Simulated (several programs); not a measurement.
# What each method gives for Cs₃Sb (BiF3 type)

Cs₃Sb built on the BiF3 prototype, relaxed with r2SCAN in the unnamed code, was computed with several methods. It is cubic, Fm-3m (No. 225); conventional cell a = 9.215 Å, 48.90 Å³ an atom. Cs is surrounded by 4 Cs at 3.99 Å and 4 Sb at 3.99 Å; Cs is surrounded by 8 Cs at 3.99 Å; Sb is surrounded by 8 Cs at 3.99 Å. Simulation only: spin-unpolarised, and no claim that this is the phase found in nature.

```cif
data_structure
_symmetry_space_group_name_H-M 'Fm-3m'
_symmetry_Int_Tables_number 225
_cell_length_a 9.2146
_cell_length_b 9.2146
_cell_length_c 9.2146
_cell_angle_alpha 90.000
_cell_angle_beta 90.000
_cell_angle_gamma 90.000
_cell_volume 782.39
loop_
_atom_site_label
_atom_site_type_symbol
_atom_site_symmetry_multiplicity
_atom_site_Wyckoff_symbol
_atom_site_fract_x
_atom_site_fract_y
_atom_site_fract_z
_atom_site_occupancy
Cs1 Cs 8 c 0.25000 0.75000 0.75000 1
Cs2 Cs 4 b 0.50000 0.00000 0.00000 1
Sb1 Sb 4 a 0.00000 0.00000 0.00000 1
```

Gaps and times are for a single point on this cell; volume and bulk modulus come from each method's own relaxation or energy curve at fixed shape. Times are rough, from shared hosts (Arm Neoverse V1). A dagger marks a closed or tiny gap in a crystal that DFT finds insulating: a failure of the method or a wrong SCF state. PM6 (MOPAC), PM7 (MOPAC), GFN1-xTB (tblite), GFN2-xTB (tblite) treat a cluster of cells at its zone centre, which samples few k points: where these miss a band edge, the gap comes out too large for that reason alone. Gaps from k meshes are read at a limited set of points (mesh, symmetry points, PBE's band edges), so each method's own least gap may be somewhat smaller. xTB and the PM methods were fitted mostly to molecules, and can miss a solid's gap by electronvolts. Minimal bases can be far off for gaps. Times of the plane-wave ladder aren't listed, since it ran on unlike processors and cards. G0W0 is at finite bands, cutoff and mesh. d marks a direct gap, i an indirect one (no mark: not told apart), a dash a value that wasn't computed or didn't pass its checks.

```csv
method,kind,gap (eV),own volume (Å³/atom),bulk modulus (GPa),atoms computed,processor time
PM7 (MOPAC),semi-empirical,2.18,–,–,cluster,–
GFN1-xTB (tblite),tight binding,0.00†,–,–,cluster,–
GFN2-xTB (tblite),tight binding,3.04,–,–,cluster,–
light PBE (260 eV and a coarse mesh),light plane-wave,0.68 i,–,–,4,1.8 s
PM6 (MOPAC),semi-empirical,2.74,–,–,cluster,–
PBE,semilocal,0.75 i,50.82,10,4,–
r2SCAN,semilocal,1.28 i,48.90,12,4,–
PBE/SZV (CP2K),small basis,overlap 0.10†,–,–,4,–
PBE/DZVP (CP2K),small basis,0.76 i,52.05,9,4,–
PBE/single zeta (GPAW),small basis,0.77 i,–,–,4,–
G0W0@r2SCAN (140 eV screening cutoff),many-body,1.57,–,–,4,–
G0W0@PBE (210 eV screening cutoff),many-body,1.33,–,–,4,–
```

Against r2SCAN (1.28 eV) and with closed or daggered gaps left aside, the nearest gap at the points sampled is that of G0W0@PBE (210 eV screening cutoff) (+0.05 eV) and the farthest that of GFN2-xTB (tblite) (+1.76 eV). r2SCAN is only a yardstick of convenience: semilocal gaps usually lie below measured ones, which GLLB-SC and hybrids aim to mend.

Volumes against r2SCAN's: PBE +3.9 %, PBE/DZVP (CP2K) +6.5 %.

Runs without a result: GLLB-SC (GPAW) (single point).

No spin-orbit coupling is included; it can move band edges with weight on the heavy atoms by tenths of an eV.
